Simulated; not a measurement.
Structure search for Sr3O2

These are results of DFT PBE, scalar-relativistic, plane waves, PAW, not measurements. Settings: cutoff 420 eV, Γ-centred meshes spaced at most about 0.3 Å⁻¹, and about 0.25 Å⁻¹ or finer for metals (2π included), Gaussian smearing. No spin polarisation.

Formation energies are uncorrected and refer to the elements' standard structures at the same level (O₂ as a molecule).

All energies are static (0 K, no zero-point motion). Larger cells and other orderings weren't all tried, so the list isn't exhaustive. A magnetic state wasn't ruled out in cells without spin, among them R-3c, Pn-3m, Pm-3m.

Invented guesses were relaxed alike, and ends that match in structure were merged. ΔE counts from the first row. Coordination counts O atoms around Sr (those within 1.25 times the shortest such distance or 1.15 times the sum of covalent radii). The ends were matched against large subsets of the Crystallography Open Database and the Materials Project, so a missing match doesn't prove that a structure is unreported.

```csv
#,reached from,type and space group,atoms,Å³/atom,coordination,ΔE (meV/atom),gap on mesh (eV),in databases
1,anti-corundum type (R-3c),"anti-corundum, R-3c (No. 167)",10,22.5,Sr 4,0,0.00,no match
2,Mg3P2 type (Pn-3m),Pn-3m (No. 224),10,23.5,Sr 4,605,0.00,no match
3,random cell,Pm-3m (No. 221),5,25.5,Sr 2,821,0.00,no match
```

The lowest: Space group R-3c (No. 167), trigonal, a = 6.412 Å, c = 18.983 Å. Sr is surrounded by 4 O at 2.61–2.67 Å; O is surrounded by 6 Sr at 2.61–2.67 Å. Its energy over the elements is −1.94 eV/atom. It lies below the elements, which doesn't yet make it stable against other compounds or structures. An observed structure of this formula, if there is one, may be missing.

```
Sr O
1.0
     3.20620    1.85110    6.32770
    -3.20620    1.85110    6.32770
     0.00000   -3.70220    6.32770
Sr O
6 4
Cartesian
  -1.1568 -1.8511 7.9096
  2.1815 -0.0763 7.9096
  -1.0247 1.9274 7.9096
  1.1568 1.8511 11.0735
  -2.1815 0.0763 11.0735
  1.0247 -1.9274 11.0735
  0.0000 0.0000 15.8558
  0.0000 0.0000 12.6189
  0.0000 0.0000 3.1273
  0.0000 0.0000 6.3642
```

The second: Space group Pn-3m (No. 224), cubic, a = 6.174 Å. Around Sr lie 4 O at 2.67 Å and 4 Sr at 3.09 Å; O has 6 Sr at 2.67 Å. Counting O atoms around Sr, the first and the second both have Sr 4. Cells relaxed within their symmetry can be saddle points.

```
CELL_PARAMETERS angstrom
6.17435 0.00000 0.00000
0.00000 6.17435 0.00000
0.00000 0.00000 6.17435
ATOMIC_POSITIONS crystal
Sr 0.00000 0.50000 0.50000
Sr 0.00000 0.50000 0.00000
Sr 0.50000 0.00000 0.50000
Sr 0.00000 0.00000 0.50000
Sr 0.50000 0.00000 0.00000
Sr 0.50000 0.50000 0.00000
O 0.25000 0.25000 0.25000
O 0.25000 0.75000 0.75000
O 0.75000 0.75000 0.25000
O 0.75000 0.25000 0.75000
```

Some candidate types were left out of the draw beforehand, so a known form may be missing.
